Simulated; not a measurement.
Structure optimisation: palladium, beta-Sn type

Theory: DFT, PBE, plane waves (420 eV) with PAW, scalar-relativistic.

k-point mesh 13×13×9, Fermi-Dirac smearing 0.1 eV, no spin polarisation. Cell and atoms relax.

Starting structure:

```yaml
crystal:
  lattice:
    - [-2.41859, 2.41859, 1.32055]
    - [2.41859, -2.41859, 1.32055]
    - [2.41859, 2.41859, -1.32055]
  atoms:
    - { symbol: Pd, position: [0.00000, 0.00000, 0.00000] }
    - { symbol: Pd, position: [0.75000, 0.25000, 0.50000] }
```

Task: The pressure at the start is 15.9 GPa. By how much does the volume change?

Result: From 15.45 to 16.10 Å³ per atom, 4.2 %. The final cell has a = 2.694 Å, b = 8.780 Å, c = 2.723 Å.

The cell has left the beta-Sn structure type; it ends in Cmcm.

Task: How much energy does the relaxation gain?

Result: 273.1 meV per atom.

The k-point mesh keeps fewer symmetry operations than the starting structure has, so the cell can leave it.

The PBE relaxation behind this (2 atoms in its input) took 7.4 min of wall time on one thread of Intel Xeon Platinum 8259CL (Skylake/Cascade Lake). The host was shared with other jobs. The program was a development build.
